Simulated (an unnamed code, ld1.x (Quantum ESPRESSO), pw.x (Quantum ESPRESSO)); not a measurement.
## Equation-of-state test of one TM potential (platinum (Pt))

platinum, norm-conserving Troullier–Martins (Kleinman–Bylander form), made with ld1.x (Quantum ESPRESSO) 7.5 (PBE, scalar-relativistic). Core [Xe] 4f14, reference 5d8.5 6s0 6p0 (charge +1.5). Waves: 6s (bound, empty): rc 2.40 bohr; 6p (bound, empty): rc 2.40 bohr; 5d (bound): rc 1.60 bohr. Local part: all-electron potential smoothed inside 1.50 bohr (lloc = -1). Core correction: a·sin(br)/r model core, default radius (core density twice the valence density).

Atomic tests: cutoffs needed: 40 Ry and 70 Ry (the cutoffs (Ry, on a coarse ladder) from which the occupation-weighted sum of valence levels, in a spherical-Bessel basis at the reference potential, stays within 10 and 1 mRy of its value at 400 Ry); ghost test: ghost states, extra bound levels that the all-electron valence spectrum of the same l lacks: s at -149.2 eV, p at -51.7 eV; a true bound ghost makes a file unfit for plane-wave use (spherical-Bessel basis up to 400 Ry, 20 bohr box); configuration tests: 2 of 7 tests not solved or not reliable.

Crystal test: fcc Pt in pw.x 7.5, no spin, 14³ k-points, Fermi–Dirac smearing 0.01 Ry, cutoffs 85/340 Ry. The reference is all-electron LAPW (unnamed code) with the same functional, mesh and smearing; V0 and B0 come from Birch–Murnaghan fits to the pressures at five volumes. Errors are pseudo minus all-electron; Δ is the rms difference of the E(V) curves that follow from these fits, minima aligned, over ±6 % about the mean V0. Mesh and smearing are coarse, so the numbers serve the comparison and aren't converged zero-temperature values; the lattice is a test structure that the element need not adopt.

```csv
V (Å³/atom),P all-electron (GPa),P pseudo (GPa)
14.858,15.18,-63.98
15.249,7.27,-68.32
15.640,0.53,-71.88
16.031,-5.20,-74.83
16.422,-10.06,-77.16
```

All-electron: a0 = 3.973 Å (V0 = 15.67 Å³/atom), B0 = 245.3 GPa.

Pseudopotential: mean pressure error (GPa): -72.78. The pressure does not cross zero within the volumes sampled, so no fit is given. This is a poor potential for the solid. Note: ghost states, extra bound levels that the all-electron valence spectrum of the same l lacks: s at -149.2 eV, p at -51.7 eV. A true bound ghost makes a file unfit for plane-wave use. Atomic configuration tests: 2 of 7 tests not solved or not reliable.

Problem. At the middle volume, how do free energy and pressure move when the wave cutoff is lowered (ecutrho kept at four times it)?

Solution.

```tsv
cutoff (Ry)	shift of F (meV/atom)	shift of P (GPa)
38	+1359.6	-57.51
51	+154.2	-10.31
68	+6.6	-0.87
```

The run at the middle volume (104 k-points, 18 iterations) took about 28 s on one core of a shared host (Neoverse-V1, 64 threads, 495 GiB, load 27).
